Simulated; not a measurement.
A sheet of NiO$_{2}$ under strain

A free-standing layer, 3 atoms in a cell of 2.764 × 2.764 Å at 120° (1H type), 2.23 Å between its outer nuclei, built from a prototype, its stability not tested in these runs. The program: PBE+D3(BJ), PAW, 420 eV, 18×18×1 mesh. It is strained by x per cent equally along both axes, atoms relaxed; y is the tensile stress along x per length. The small cell can't ripple, as a free sheet would under compression.

```
x (%) y (N/m) vacuum level over E_F (eV)
 -4.0    -6.55                        7.64
 -2.0    -3.24                        7.69
  0.0    -0.01                        7.71
  2.0     2.79                        7.71
  4.0     5.12                        7.67
  7.0        ?                           ?
```

Q: Fit y = c1 x + c2 x² to the other rows, give the stiffness, and predict the missing row.

A: Least squares on the rows shown. y = 1.469 x − 0.04537 x². The stiffness C11 + C12 is 100 c1 = 147 N/m, and the parabola would peak at x = 16 %, far outside the rows, so that is no strength. At x = 7.0 the fit asked for gives 8.06 N/m. The run gave 6.64 N/m, so the fit is 1.42 N/m too high, 11 % of the span of the series, against an rms of 0.06 N/m on the fitted rows. The row lies outside the fitted range. With a term in x³ added, a fit to the same known rows predicts 7.05 N/m, so most of the miss is curvature that the known rows already hold. The records add, with no proof that it causes the miss: the moment goes from 1.84 to 2.23 μB between the run one row up and this one.

In the withheld run the vacuum level lies 7.50 eV over E_F. The cell holds one magnetic atom, so it can only be ferromagnetic; an antiferromagnetic order may lie lower.

Wall times with 3 atoms in the input, where recorded: PBE+D3(BJ) relaxation (5 runs), 85 s to 1.9 min each on 2 threads of Intel Xeon Platinum 8375C (Ice Lake); PBE+D3(BJ) cell relaxation, 1.9 min on 2 threads of Arm Neoverse V1. Launch command: `dft run input.yaml --threads 2 --pin off --max-ram 5120MiB --backend cpu --events-out ev --progress --plain --runs-dir out`. The times give a sense of scale, and aren't a controlled comparison. The hosts were shared, and the program was a development build.
